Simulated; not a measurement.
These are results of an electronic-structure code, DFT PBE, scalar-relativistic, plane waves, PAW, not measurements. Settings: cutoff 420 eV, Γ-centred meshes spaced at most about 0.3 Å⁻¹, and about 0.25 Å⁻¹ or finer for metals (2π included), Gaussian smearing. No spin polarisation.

Each guess is relaxed in cell and atoms at zero pressure, on a coarse mesh first where it starts far from rest and then on a converged one. The steps can't lower the symmetry of the start, but it can rise. Energies are static (0 K, no zero-point motion).

Two unrelaxed guesses for Sn₄F:

Guess 1.

```yaml
crystal:
  lattice:
    - [0.00000, 4.35469, 4.35469]
    - [4.35469, 0.00000, 4.35469]
    - [4.35469, 4.35469, 0.00000]
  atoms:
    - { symbol: Sn, position: [0.88000, 0.88000, 0.36000] }
    - { symbol: Sn, position: [0.88000, 0.36000, 0.88000] }
    - { symbol: Sn, position: [0.36000, 0.88000, 0.88000] }
    - { symbol: Sn, position: [0.88000, 0.88000, 0.88000] }
    - { symbol: F, position: [0.00000, 0.00000, 0.00000] }
```

Guess 2.

```yaml
crystal:
  lattice:
    - [-3.41559, 3.41559, 3.41559]
    - [3.41559, -3.41559, 3.41559]
    - [3.41559, 3.41559, -3.41559]
  atoms:
    - { symbol: Sn, position: [0.34400, 0.34400, 0.34400] }
    - { symbol: Sn, position: [0.65600, 0.00000, 0.00000] }
    - { symbol: Sn, position: [0.00000, 0.00000, 0.65600] }
    - { symbol: Sn, position: [0.00000, 0.65600, 0.00000] }
    - { symbol: F, position: [0.00000, 0.00000, 0.00000] }
```

Question: Where do they end, and which end is lower?

Answer: Guess 2 ends lower, by 0.67 eV/atom. Guess 1: F-43m at 33.0 Å³/atom → F-43m at 49.7 Å³/atom; Guess 2: I-43m at 31.9 Å³/atom → Im-3m at 25.9 Å³/atom. Counting Sn atoms around F (those within 1.25 times the shortest such distance or 1.15 times the sum of covalent radii, 1.27 where that leaves under three; the shortest distance is added where it exceeds 1.18 times the sum of covalent radii), the end of guess 1 has F 4 from 2.4 Å and the end of guess 2 has F 8 from 2.8 Å. End of guess 1. Conventional cell: a = 9.981 Å. Sn has 1 F at 2.39 Å and 3 Sn at 3.16 Å; around F lie 4 Sn at 2.39 Å. End of guess 2. Conventional cell: a = 6.375 Å. Sn has 2 F at 2.76 Å and 6 Sn at 3.19 Å; F has 8 Sn at 2.76 Å (long against covalent radii, as for large ions).

Ends held by symmetry can be saddle points. Neither end is the lowest form computed: that has space group P2_1/c (No. 14) and lies 170 meV/atom below the better end. Some structure types and database cells were kept out of the candidates from the start, so a known form may be missing.
